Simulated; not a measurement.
An ordered 8-atom cell of Al3BP4 on the zincblende lattice (Pmm2) at its r2SCAN geometry, run in a plane-wave code at 2 levels of theory. The calculation is spin-unpolarised, and the structure need not be a phase that has been made.

The r2SCAN input:
```yaml
crystal:
  lattice:
    - [3.6774122019, 0.0, 0.0]
    - [0.0, 7.4430461562, 0.0]
    - [0.0, 0.0, 5.3050049685]
  atoms:
    - { symbol: B, position: [0.0, 0.0, -0.0102724225] }
    - { symbol: P, position: [0.5, 0.0, 0.1955990852] }
    - { symbol: Al, position: [0.5, 0.2313886558, 0.4983355947] }
    - { symbol: P, position: [0.0, 0.2211244599, 0.771930886] }
    - { symbol: Al, position: [0.0, 0.5, 0.0021283306] }
    - { symbol: P, position: [0.5, 0.5, 0.2720120452] }
    - { symbol: Al, position: [0.5, 0.7686113442, 0.4983355947] }
    - { symbol: P, position: [0.0, 0.7788755401, 0.771930886] }
kpoints:
  mp_grid: { grid: [8, 4, 6] }
  band_path:
    path:
      - [0.0, 0.0, 0.0]
      - [0.5, 0.0, 0.0]
      - [0.5, 0.5, 0.0]
      - [0.0, 0.5, 0.0]
      - [0.0, 0.0, 0.5]
      - [0.5, 0.0, 0.5]
      - [0.5, 0.5, 0.5]
      - [0.0, 0.5, 0.5]
    npoints: 1
hamiltonian:
  xc: r2scan
scf:
  occupations: { method: fixed }
  n_extra_bands: 6
output:
  forces: true
  stress: true
  eigenvalues: true
```

Main results, then, where recorded, the levels near the gap in eV from the Fermi energy (columns number the bands from 0), one row a point of the path (Γ, X, S, Y, Z, U, R, T):
```
Crystal: 8 atoms, lattice volume = 145.204 Å³
Symmetry: 4 space group operations
Space group: Pmm2 (ITA 25)
```
```
Basis set: ecut = 500 eV, 3697 PW (Γ)
k-points: 60 of 192 (time reversal used)
SCF 1 converged in 7 iterations: F = -4818.630077 eV  dr2 = 1.13e-8
Free energy (F): -4818.630077 eV
Fermi energy:    5.978995 eV
--- Forces (eV/Å), atoms counted from 1 ---
  atom   1  B       0.00000      0.00000    -0.00279
  atom   2  P       0.00000      0.00000      0.00726
  atom   3  Al      0.00000      0.00025    -0.00271
  atom   4  P       0.00000      0.00042      0.00017
  atom   5  Al      0.00000      0.00000    -0.00216
  atom   6  P       0.00000      0.00000      0.00278
  atom   7  Al      0.00000    -0.00025    -0.00271
  atom   8  P       0.00000    -0.00042      0.00017
--- Stress (GPa, compression-positive) ---
       -0.060434       0.000000       0.000000
        0.000000       0.002884       0.000000
        0.000000       0.000000       0.036026
  P = ⅓ Tr σ = -0.0072 GPa (-0.072 kbar)
```
```tsv
band_12	band_13	band_14	band_15	band_16	band_17	band_18
-0.821	-0.278	-0.241	0.000	1.286	1.779	3.420
-2.768	-2.609	-1.562	-1.025	1.331	1.608	2.047
-2.995	-2.523	-2.515	-2.171	2.670	2.904	2.961
-1.767	-1.224	-0.261	-0.145	1.597	2.835	3.717
-1.267	-0.985	-0.930	-0.730	1.607	2.388	3.367
-1.591	-1.331	-1.262	-0.883	2.369	3.182	3.909
-2.125	-2.099	-2.097	-2.035	3.097	3.790	4.062
-1.272	-1.140	-0.963	-0.956	2.206	3.732	3.786
```

With r2SCAN the gap is 1.29 eV and direct, at Γ.

HSE06. Against the first input these blocks differ (the band path and keys that only write files left aside):
```yaml
kpoints:
  mp_grid: { grid: [4, 2, 4] }
hamiltonian:
  xc: hse06
```

```
Basis set: ecut = 420 eV, 2833 PW (Γ)
k-points: 18 of 32 (time reversal used)
SCF 1 stopped early in 5 iterations: F = -4794.405631 eV  dr2 = 4.39e-6
Exchange kernel: α = 0.2500, screened, ω = 0.2079 Å⁻¹, Wigner–Seitz truncation, v(0) = 1032.5334 eV·Å³, q-mesh 4×2×4
SCF 2 stopped early in 7 iterations: F = -4798.053913 eV  dr2 = 2.79e-6
hybrid outer 1: dexx = +1.267e-2 eV, tail = 1.22e-5 eV
SCF 3 converged in 4 iterations: F = -4798.053952 eV  dr2 = 1.31e-9
hybrid outer 2: dexx = +3.710e-7 eV, tail = 3.86e-9 eV, Δε = 1.37e-3 eV, ΔF = 2.36e-3 eV/Å
Free energy (F): -4798.053952 eV
Fermi energy:    5.661877 eV
--- Forces (eV/Å), atoms counted from 1 ---
  atom   1  B       0.00000      0.00000      0.01326
  atom   2  P       0.00000      0.00000    -0.16621
  atom   3  Al      0.00000      0.00830      0.00630
  atom   4  P       0.00000    -0.05668      0.06539
  atom   5  Al      0.00000      0.00000    -0.00156
  atom   6  P       0.00000      0.00000      0.01112
  atom   7  Al      0.00000    -0.00830      0.00630
  atom   8  P       0.00000      0.05668      0.06539
--- Stress (GPa, compression-positive) ---
       -0.046230       0.000000       0.000000
        0.000000      -0.011060       0.000000
        0.000000       0.000000      -0.847614
  P = ⅓ Tr σ = -0.3016 GPa (-3.016 kbar)
```
```tsv
band_12	band_13	band_14	band_15	band_16	band_17	band_18
-0.870	-0.262	-0.255	0.000	1.708	2.289	3.927
-2.880	-2.734	-1.610	-1.081	1.696	1.986	2.512
-3.117	-2.619	-2.614	-2.289	3.107	3.305	3.422
-1.869	-1.242	-0.277	-0.152	2.135	3.238	4.177
-1.329	-1.037	-0.975	-0.778	2.119	2.876	3.786
-1.647	-1.368	-1.296	-0.933	2.802	3.564	4.409
-2.204	-2.169	-2.166	-2.102	3.596	4.238	4.508
-1.326	-1.195	-1.013	-1.008	2.773	4.156	4.305
```

The HSE06 gap is indirect, 1.70 eV (Γ to X), below the direct gap of 1.71 eV at Γ. Least and direct gap differ so little that the kind isn't settled. The lowest empty level at Γ lies only 12 meV higher, so the place of the conduction bottom isn't settled. With the atoms held, the mean pressure is -0.3 GPa (compression positive). The stress of a hybrid is loosely converged here.

Small level splittings and stresses of the hybrids carry the error of their coarser meshes.

Totals of different functionals can't be compared.

Timing: 5 timed runs behind this (inputs of 8 atoms) needed 13 to 61 s of wall time each (median 35 s), on 4 threads of Arm Neoverse V1. Among them: r2SCAN single point, 18 s; r2SCAN relaxation, 40 s; HSE06 single point, 61 s. Launch command: `dft run input.yaml --threads 4 --pin off --max-ram 6451MiB --backend cpu --events-out ev --progress --plain --runs-dir out`. Each time covers all that its run computed. The hosts were shared, so the times are rough. The program was a development build.
